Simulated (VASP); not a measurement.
# ZnS: convergence, Bader charges

ZnS, P6_3mc (no. 186), 4 atoms in the cell. PBE, Bader analysis of the density; PAW potentials Zn, S (PBE set). VASP 6.6.1.

Wanted: Bader charges within 0.02 e; Bader volumes within 2 %.

Bader charges: positive where electrons are lost; found after the run by Yu and Trinkle's weights, with regions from AECCAR0 + AECCAR2 (from CHGCAR where LAECHG is off, as in the naive input) and electrons from CHGCAR.

POSCAR:
```
ZnS
1.0
    3.8110000000      0.0000000000      0.0000000000
   -1.9055000000      3.3004228138      0.0000000000
    0.0000000000      0.0000000000      6.2340000000
Zn S
2 2
Direct
    0.6666666667      0.3333333333      0.5000000000
    0.3333333333      0.6666666667      0.0000000000
    0.6666666667      0.3333333333      0.8850000000
    0.3333333333      0.6666666667      0.3850000000
```

The series start from Fine FFT grid: 60 × 60 × 96; Cutoff ENCUT (eV): 500; k mesh: 6 × 6 × 4; PREC: Accurate. Each series keeps the choices made before it, and each single choice may use up half of a tolerance.

## Fine FFT grid

| Fine FFT grid | Bader charges, largest deviation (e) | Bader volumes, largest deviation against the largest value | SCF iterations | Time (s) |
|---|---|---|---|---|
| 32 × 32 × 54 | 0.014 | 0.48 % | 14 | 6.3 |
| 48 × 48 × 70 | 0.006 | 0.24 % | 14 | 7.0 |
| 60 × 60 × 96 | 0.003 | 0.14 % | 14 | 8.0 |
| 90 × 90 × 140 | 0.001 | 0.051 % | 14 | 15 |
| 120 × 120 × 196 (reference) | 0.000 | 0 % | 14 | 28 |

Chosen: 48 × 48 × 70, the loosest value from which every tighter one stays within half of the tolerance.

## Cutoff ENCUT (eV)

| Cutoff ENCUT (eV) | Bader charges, largest deviation (e) | Bader volumes, largest deviation against the largest value | SCF iterations | Time (s) |
|---|---|---|---|---|
| 300 | 0.011 | 0.25 % | 14 | 4.7 |
| 400 | 0.005 | 0.039 % | 14 | 6.3 |
| 500 | 0.000 | 0.02 % | 14 | 7.0 |
| 700 (reference) | 0.000 | 0 % | 14 | 12 |

Chosen: 400.

## k mesh

| k mesh | Bader charges, largest deviation (e) | Bader volumes, largest deviation against the largest value | SCF iterations | Time (s) |
|---|---|---|---|---|
| 3 × 3 × 2 | 0.018 | 0.35 % | 14 | 3.7 |
| 5 × 5 × 3 | 0.002 | 0.043 % | 14 | 4.3 |
| 6 × 6 × 4 | 0.001 | 0.016 % | 14 | 6.3 |
| 8 × 8 × 5 | 0.000 | 0.0039 % | 14 | 8.0 |
| 12 × 12 × 6 (reference) | 0.000 | 0 % | 14 | 17 |

Chosen: 5 × 5 × 3.

## PREC

| PREC | Bader charges, largest deviation (e) | Bader volumes, largest deviation against the largest value | SCF iterations | Time (s) |
|---|---|---|---|---|
| Accurate | 0.000 | 0 % | 14 | 4.3 |
| Normal | 0.000 | 0.0039 % | 14 | 3.2 |

Chosen: Accurate; no other choice that stays within half of the tolerance saves 30 % of the time.

## All choices together

| Input | Bader charges, largest deviation (e) | Bader volumes, largest deviation against the largest value | Time (s) |
|---|---|---|---|
| pseudo valence density as the reference, default grid (naive) | 0.043 | 0.74 % | 5.3 |
| chosen settings | 0.009 | 0.23 % | 4.3 |
| reference settings throughout | 0.000 | 0 % | 55 |

The tolerance is met.

Values of the reference run: Bader charges: 0.8931, 0.8931, -0.8931, -0.8931 e; Bader volumes: 13.64, 13.64, 25.56, 25.56 Å³.

## The input

INCAR:
```
  PREC = Accurate
  ENCUT = 400
  EDIFF = 1E-6
  ISMEAR = 0
  SIGMA = 0.02
  LASPH = True
  LREAL = False
  ALGO = Normal
  NELM = 120
  LWAVE = False
  LCHARG = True
  NBANDS = 26
  KPAR = 4
  GGA = PE
  LAECHG = True
  LORBIT = 11
  NGXF = 48
  NGYF = 48
  NGZF = 70
```

KPOINTS:
```
Automatic mesh
0
Gamma
  5 5 3
  0 0 0
```

Commands:
```
cat potpaw_PBE.64/Zn/POTCAR potpaw_PBE.64/S/POTCAR > POTCAR
mpirun -np 4 vasp_std > vasp.out
# then, outside VASP: Bader regions from AECCAR0 + AECCAR2, electrons from CHGCAR
```

Limits: the charges usually drift with the spacing of the fine grid, so the finest grid run can still be off by some thousandths to hundredths of an electron.

The chosen input took VASP 6.6.1 4.3 s on 4 cores (AMD EPYC 9R45 (Zen 5)), a shared host.

## An input that fails: density file switched off

It ends without the result that was asked for.

Changes against the starting input:
```
- LCHARG = True
+ LCHARG = False
```
